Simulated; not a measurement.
All numbers below come from an electronic-structure code, DFT PBE, scalar-relativistic, plane waves, PAW. Settings: cutoff 420 eV, Γ-centred meshes spaced at most about 0.3 Å⁻¹, and about 0.25 Å⁻¹ or finer for metals (2π included), Gaussian smearing. No spin polarisation.

These are static total energies at zero pressure.

Compare these two cells of Ag2PdS2, each relaxed at this level.

A.

```yaml
crystal:
  lattice:
    - [5.20390, 0.00000, 0.00000]
    - [0.00000, 10.70152, 0.00000]
    - [0.00000, 0.00000, 3.49226]
  atoms:
    - { symbol: Ag, position: [0.97302, 0.63311, 0.00000] }
    - { symbol: Ag, position: [0.02698, 0.36689, 0.00000] }
    - { symbol: Ag, position: [0.47302, 0.86689, 0.50000] }
    - { symbol: Ag, position: [0.52698, 0.13311, 0.50000] }
    - { symbol: Pd, position: [0.00000, 0.00000, 0.50000] }
    - { symbol: Pd, position: [0.50000, 0.50000, 0.00000] }
    - { symbol: S, position: [0.86486, 0.86575, 0.00000] }
    - { symbol: S, position: [0.13514, 0.13425, 0.00000] }
    - { symbol: S, position: [0.36486, 0.63425, 0.50000] }
    - { symbol: S, position: [0.63514, 0.36575, 0.50000] }
```

B.

```yaml
crystal:
  lattice:
    - [-2.49253, 2.49253, 4.38102]
    - [2.49253, -2.49253, 4.38102]
    - [2.49253, 2.49253, -4.38102]
  atoms:
    - { symbol: Ag, position: [0.75000, 0.25000, 0.50000] }
    - { symbol: Ag, position: [0.00000, 0.00000, 0.00000] }
    - { symbol: Pd, position: [0.25000, 0.75000, 0.50000] }
    - { symbol: S, position: [0.72744, 0.72744, 0.00000] }
    - { symbol: S, position: [0.27256, 0.27256, 0.00000] }
```

**Question.** Which is lower in energy, and by how much?

**Answer.** A is lower, by 125 meV/atom. A has space group Pnnm (No. 58), 19.4 Å³/atom and a gap of 0.31 eV on its mesh; B has space group I-4m2 (No. 119), 21.8 Å³/atom and no gap. Counting S atoms around Ag and Pd (those within 1.25 times the shortest such distance or 1.15 times the sum of covalent radii; a slash parts the counts of unlike sites), A has Ag 3, Pd 4 and B has Ag 2/4, Pd 4. The denser one is the lower, and pressure would at first widen the difference. In A, Ag is surrounded by 3 S at 2.55–2.68 Å, 1 Pd at 2.84 Å, 1 Ag at 2.86 Å and 1 Pd at 3.09 Å; Pd has 4 S at 2.37 Å, 2 Ag at 2.84 Å and 2 Ag at 3.09 Å; around S lie 2 Pd at 2.37 Å and 3 Ag at 2.55–2.68 Å. In B, Ag on its first site is surrounded by 4 S at 2.50 Å; around Pd lie 4 S at 2.50 Å; S is surrounded by 3 Ag at 2.39–2.50 Å and 2 Pd at 2.50 Å; 1 more site not described. Both come from invented guesses.

Kohn–Sham gaps at this level usually fall short of measured ones. Cells relaxed within their symmetry can be saddle points.
